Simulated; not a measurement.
Two free-standing sheets computed with an electronic-structure code: BN (honeycomb monolayer, relaxed with r2SCAN, a = 2.500 Å); SiO2 (2H monolayer, relaxed with r2SCAN, a = 2.599 Å). Levels count from the vacuum; they are Kohn-Sham or hybrid levels of free sheets, without interface dipoles, strain from stacking or quasiparticle shifts. Computed values alone, no measurements; non-magnetic cells, some hypothetical.

```tsv
level	BN valence top (eV)	BN conduction bottom (eV)	SiO2 valence top (eV)	SiO2 conduction bottom (eV)
PBE	-5.80	-1.12	-8.66	-5.15
r2SCAN	-6.04	-0.77	-9.12	-4.85
HSE06	-6.58	-0.91	-10.05	-4.71
PBE0	-6.96	-0.62	-10.46	-4.36
```

Task: Work out the band offsets of the pair with HSE06.

Result: Valence offset: -6.58 − (-10.05) = 3.47 eV, with BN on top. Conduction offset: |-0.91 − (-4.71)| = 3.80 eV, with SiO2 lower.

Task: Which type of alignment is that, and where do carriers collect?

Result: Type II: holes collect in BN and electrons in SiO2, across an interlayer gap of -4.71 − (-6.58) = 1.87 eV. All levels in the table give this type.

Task: What is the lattice mismatch?

Result: (2.599 − 2.500)/2.500 = +4.0 %, so a stack forms a moiré pattern or strains both layers.

Task: Do the edges of SiO2 straddle the water redox levels at pH 0, −4.44 and −5.67 eV?

Result: The conduction bottom, -4.71 eV, lies 0.27 eV below H⁺/H₂, and the valence top, -10.05 eV, 4.38 eV below O₂/H₂O: no.

The meshes of the hybrids are coarse, so their gaps aren't converged to the digits shown.

Timing: 12 timed runs behind this (inputs of 2 to 3 atoms) took 2.6 to 58 s of wall time each (median 11 s), on 2 threads of AMD EPYC 7R13 (Zen 3), plus one NVIDIA H100 GPU for 8 of the runs. For example: PBE band structure (2 runs), 2.6 to 4.2 s each on 2 threads; HSE06 single point (2 runs), 14 to 58 s each on one NVIDIA H100 GPU, with 2 threads. Each time covers all that its run computed. The hosts were shared, so the times are rough. The program was a development build.
